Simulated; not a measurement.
# LuSe (rocksalt structure)

Method: PBE, scalar-relativistic; no spin polarisation; PAW, 420 eV, 10×10×10 k-mesh, Gaussian smearing of 0.05 eV; PAW files: the program's generated set soft_2.

```cif
data_structure
_symmetry_space_group_name_H-M 'P 1'
_symmetry_Int_Tables_number 1
_cell_length_a 3.9869
_cell_length_b 3.9869
_cell_length_c 3.9869
_cell_angle_alpha 60.000
_cell_angle_beta 60.000
_cell_angle_gamma 60.000
_cell_volume 44.81
loop_
_atom_site_label
_atom_site_type_symbol
_atom_site_fract_x
_atom_site_fract_y
_atom_site_fract_z
_atom_site_occupancy
Lu1 Lu 0.50000 0.50000 0.50000 1
Se1 Se 0.00000 0.00000 0.00000 1
```

The start was a prototype's sites filled with these elements; the Crystallography Open Database holds the compound in this structure.

Cell and atoms are those of this level's equilibrium.

Path: Γ–X–U | K–Γ–L–W–X, with Γ = (0.000, 0.000, 0.000), X = (0.500, 0.000, 0.500), U = (0.625, 0.250, 0.625), K = (0.375, 0.375, 0.750), L = (0.500, 0.500, 0.500), W = (0.500, 0.250, 0.750) in reciprocal vectors of the calculation's cell.

Bands as a text map, energy in eV from the Fermi level (dashes), each leg drawn with the same width:
```
  5.57 |    *            *                  *    *      
  5.14 |   *                          ******            
  4.71 |                ** *         *            *     
  4.29 |     *        **                  *             
  3.86 |      ********  *  *        *      *       *****
  3.43 |     ******** **  *          *    **************
  3.00 |  *          ***    *      *     * *      ***   
  2.57 |    *      **   * *           ***** *     * *   
  2.14 |         **  *** * *      *  *   *   *       *  
  1.71 |   * ****  **     *  *            *   ****    **
  1.29 | *  ***  **      ***     *  * ******    ******  
  0.86 | ***   **          ** * ** * *      ****      **
  0.43 |***                 ** *  * *           *       
  0.00 |**--------------*----*******-------------*------
 -0.43 |**                    ***                 *     
 -0.86 |  *          ***                                
 -1.29 |   *        *                              *    
 -1.71 |    *     **                                *   
 -2.14 |     *****                                   ***
 -2.57 |                                                
 -3.00 |*                     ***                       
 -3.43 | **                  ** **                      
 -3.86 | * **               **   **                     
 -4.29 |     *******        **     *                 ***
 -4.71 |  *       * *****  *      * *              **   
 -5.14 |           **    ** *        *********   ***    
 -5.57 |   *         *  **         *       *******      
 -6.00 |    *  ********** **        *       **   *******
        Γ      X      UK       Γ       L       W       X
```

Problem. By these bands, is it a metal or an insulator, and if it has a gap, where are the band edges on this path?

Solution. A metal: bands cross the Fermi level.

With 41 valence electrons in the calculation's cell and no magnetic order, the bands, two electrons each, can't all be full or empty: band theory demands a metal. (Only strong correlation, outside this picture, could make a Mott insulator of it.) A formal count (Lu³⁺, Se²⁻) leaves 1 electron a formula unit beyond the anions' closed shells. It goes into the bands above the anion p states, which fits the metal found.

No spin–orbit coupling, a notable omission for heavy elements. Spin polarisation wasn't tried.

Run time: the PBE single point behind this (2 atoms in its input) took 22 s on 2 threads of Arm Neoverse N1, with a peak memory of 0.38 GiB. The command was `dft run input.yaml --threads 2 --pin off --max-ram 3072MiB --backend cpu --events-out ev --progress --plain --runs-dir out`. The host was shared, so the time is rough. The program was a development build.
